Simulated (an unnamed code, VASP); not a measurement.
Co: VASP beside the unnamed code

The input INCAR:

```
ALGO     = Normal         # electronic algorithm
EDIFF    = 1E-6           # SCF threshold, eV
ENCUT    = 520            # plane-wave cutoff, eV
GGA      = PS             # functional
ISIF     = 2              # what is computed and relaxed
ISMEAR   = -1             # smearing method
LASPH    = T              # aspherical terms in the spheres
LCHARG   = F              # write CHGCAR
LREAL    = F              # projectors in reciprocal space
LWAVE    = F              # write WAVECAR
NBANDS   = 10             # bands
NELM     = 60             # most SCF steps
PREC     = Accurate       # precision mode
SIGMA    = 0.1            # smearing width, eV
```

File KPOINTS:

```
k-points
0
Gamma
  26 26 26
```

POSCAR

```
Co
1.0
   -1.3258590084      1.3258590084      1.3258590084
    1.3258590084     -1.3258590084      1.3258590084
    1.3258590084      1.3258590084     -1.3258590084
Co
1
Direct
    0.0000000000      0.0000000000      0.0000000000
```

Input for the unnamed code:

```yaml
crystal:
  lattice:
    - [-1.3258590084, 1.3258590084, 1.3258590084]
    - [1.3258590084, -1.3258590084, 1.3258590084]
    - [1.3258590084, 1.3258590084, -1.3258590084]
  atoms:
    - { symbol: Co, position: [0.0, 0.0, 0.0] }
hamiltonian:
  xc: pbesol
  pseudopotentials:
    kind: paw
    paw:
      Co: "pseudopotentials/Co.paw"
basis:
  ecutwfc: 420
  fft_grid_basis: typed
kpoints:
  mp_grid: { grid: [26, 26, 26], shift: [0, 0, 0] }
magnetization:
  spin_polarized: false
scf:
  occupations: { method: fermi_dirac, width: 0.1 }
output:
  stress: true
  write_density: true
  write_potential: true
  elf: true
  volumetric_format: npy
```

Alike in both runs: task single point; functional PBEsol; k mesh 26 × 26 × 26; occupations fermi-dirac, width 0.1 eV; no spin polarisation.

|  | VASP | unnamed code |
| --- | --- | --- |
| version | VASP 6.6.1 | unnamed code |
| potentials or method | VASP PAW PBE potentials, release 64 (Co) | plane waves (420 eV) with PAW, scalar-relativistic |
| plane-wave cutoff (eV) | 520 | 420 |
| valence electrons in the cell | 9 | 17 |

|  | VASP | unnamed code | unnamed code less VASP |
| --- | --- | --- | --- |
| pressure (GPa) | 25.8 | 27.2 | +1.47 |

The two sets of potentials don't hold the same shells in valence. The unnamed code warned: «pseudo_functional_mismatch».

Caveats: so large a pressure means that the cell lies far from this level's equilibrium, or that cutoff or potentials fall short (VASP); the potentials were made for another functional, which shifts forces and pressure (VASP); the run has no spin polarisation. Spin polarisation is off, so any magnetic state and its effect on volume and gap are missing.
